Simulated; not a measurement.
**Relaxing BaCu3Ge**

Method: DFT PBE, scalar-relativistic, plane waves, PAW. Cutoff 420 eV, Γ-centred k mesh, Gaussian smearing, no spin polarisation in the final step.

The start puts BaCu3Ge on the cubic perovskite structure type (Pm-3m, No. 221), with Ba in place of Sr, Ge in place of Ti, Cu in place of O, at a guessed volume.

```xyz
5
Lattice="4.4623 0.0000 0.0000 0.0000 4.4623 0.0000 0.0000 0.0000 4.4623" Properties=species:S:1:pos:R:3 pbc="T T T"
Ba    0.0000    0.0000    0.0000
Cu    0.0000    2.2312    2.2312
Cu    2.2312    0.0000    2.2312
Cu    2.2312    2.2312    0.0000
Ge    2.2312    2.2312    2.2312
```

Steps on the 4×4×4 mesh (5 atoms). 5 of 5 steps are shown, and the free energy counts from the last. Trial steps that were taken back and renewals of the plane-wave basis can be among the rows.

```csv
step,ΔF (meV/atom),V (Å³/atom),P (GPa)
1,166.7,17.77,16.95
2,17.0,20.23,4.09
3,3.1,21.16,0.92
4,2.3,21.49,-0.08
5,0.0,21.49,0.17
```

A final relaxation ran on a 8×8×8 mesh. The relaxed crystal, Pm-3m (No. 221):

```cif
data_structure
_symmetry_space_group_name_H-M 'Pm-3m'
_symmetry_Int_Tables_number 221
_cell_length_a 4.7660
_cell_length_b 4.7660
_cell_length_c 4.7660
_cell_angle_alpha 90.000
_cell_angle_beta 90.000
_cell_angle_gamma 90.000
_cell_volume 108.26
loop_
_atom_site_label
_atom_site_type_symbol
_atom_site_symmetry_multiplicity
_atom_site_Wyckoff_symbol
_atom_site_fract_x
_atom_site_fract_y
_atom_site_fract_z
_atom_site_occupancy
Ba1 Ba 1 a 0.00000 0.00000 0.00000 1
Cu1 Cu 3 c 0.00000 0.50000 0.50000 1
Ge1 Ge 1 b 0.50000 0.50000 0.50000 1
```

```json
{
 "Volume per atom": "21.65 Å³",
 "Density": "6.14 g/cm³",
 "Energy over the elements": "0.02 eV/atom",
 "Gap on the 8×8×8 mesh": "0 eV (a metal)"
}
```

The zero of energy is the elements' standard structures at the same level; no fitted shifts are applied.

The final run used a 8×8×8 mesh on its 5-atom cell and 0.10 eV smearing. For metals, differences of a few meV/atom aren't resolved.

A later test with randomly moved atoms lowered the energy by 166 meV/atom on a coarse mesh, so it isn't stable against such moves and is likely a saddle point held by symmetry.

Cost: 6 runs of about 24 core-minutes in all, on Arm Neoverse V1 (shared hosts).